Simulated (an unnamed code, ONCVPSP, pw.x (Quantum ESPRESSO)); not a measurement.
From atom to crystal: ONCV potential for Pa

- Element: Pa (Z = 91)
- Generator: ONCVPSP 4.0.1.1 (patched build)
- Type: optimised norm-conserving Vanderbilt (ONCV)
- Functional: PBE
- Relativity: scalar-relativistic
- Frozen core: [Xe] 4f14 5d10
- Valence charge: 13
- Reference configuration: 5f2 6s2 6p6 6d1 7s1 (charge +1)
- Partial waves: 6s+7s: rc 2.20 bohr, ncon 3, nbas 7, qcut 5.9 1/bohr, 2 projectors; 6p: rc 2.50 bohr, ncon 3, nbas 6, qcut 5.4 1/bohr, 1 projector; 6d: rc 3.10 bohr, ncon 4, nbas 8, qcut 2.7 1/bohr, 2 projectors, debl 1.5 Ha; 5f: rc 1.70 bohr, ncon 4, nbas 8, qcut 9.2 1/bohr, 2 projectors, debl 0.8 Ha
- Local potential: polynomial inside 1.65 bohr (lpopt 3, dvloc0 0 Ha)
- Core correction: Teter function, fcfact 4.25, rcfact 1.7

Atomic tests: cutoffs needed: 35 Ha and 39 Ha (the cutoffs (Ha) at which the residual kinetic energy of the hardest occupied pseudo-wave falls to 1 and 0.1 mHa per electron); ghost test: no bound ghost flagged; GHOST(+) flagged for s at 74.2 eV; largest excitation error: -108 meV (all-electron minus pseudo) for 5f2 6s2 6p6 6d0 7s0, out of 4 test configurations.

Crystal test: fcc Pa in pw.x 7.5, no spin, 12³ k-points, Fermi–Dirac smearing 0.01 Ry, cutoffs 95/380 Ry. The reference is all-electron LAPW (unnamed code) with the same functional, mesh and smearing; V0 and B0 come from Birch–Murnaghan fits to the pressures at five volumes. Errors are pseudo minus all-electron; Δ is the rms difference of the E(V) curves that follow from these fits, minima aligned, over ±6 % about the mean V0. Mesh and smearing are coarse, so the numbers serve the comparison and aren't converged zero-temperature values; the lattice is a test structure that the element need not adopt.

All-electron: a0 = 4.665 Å (V0 = 25.38 Å³/atom), B0 = 92.7 GPa.

Question: How far does the potential miss the all-electron equation of state?

Answer: mean pressure error (GPa): +1.94; a0 (Å): 4.698; a0 error (%): +0.70; B0 error (%): -5.3; Δ (meV/atom): 10.6. This is a poor potential for the solid.

```json
{"V (Å³/atom)": "23.947", "P all-electron (GPa)": "6.09", "P pseudo (GPa)": "8.15"}
{"V (Å³/atom)": "24.577", "P all-electron (GPa)": "3.20", "P pseudo (GPa)": "5.21"}
{"V (Å³/atom)": "25.207", "P all-electron (GPa)": "0.66", "P pseudo (GPa)": "2.61"}
{"V (Å³/atom)": "25.837", "P all-electron (GPa)": "-1.58", "P pseudo (GPa)": "0.30"}
{"V (Å³/atom)": "26.467", "P all-electron (GPa)": "-3.55", "P pseudo (GPa)": "-1.74"}
```

Question: At the middle volume, how do free energy and pressure move when the wave cutoff is lowered (ecutrho kept at four times it)?

Answer:

```csv
cutoff (Ry),shift of F (meV/atom),shift of P (GPa)
43,+1922.9,-23.67
57,+389.3,-13.77
76,+6.3,-0.62
```

The run at the middle volume (72 k-points, 13 iterations) took about 95 s on one core of a shared host (Neoverse-N1, 64 threads, 124 GiB, load 52).
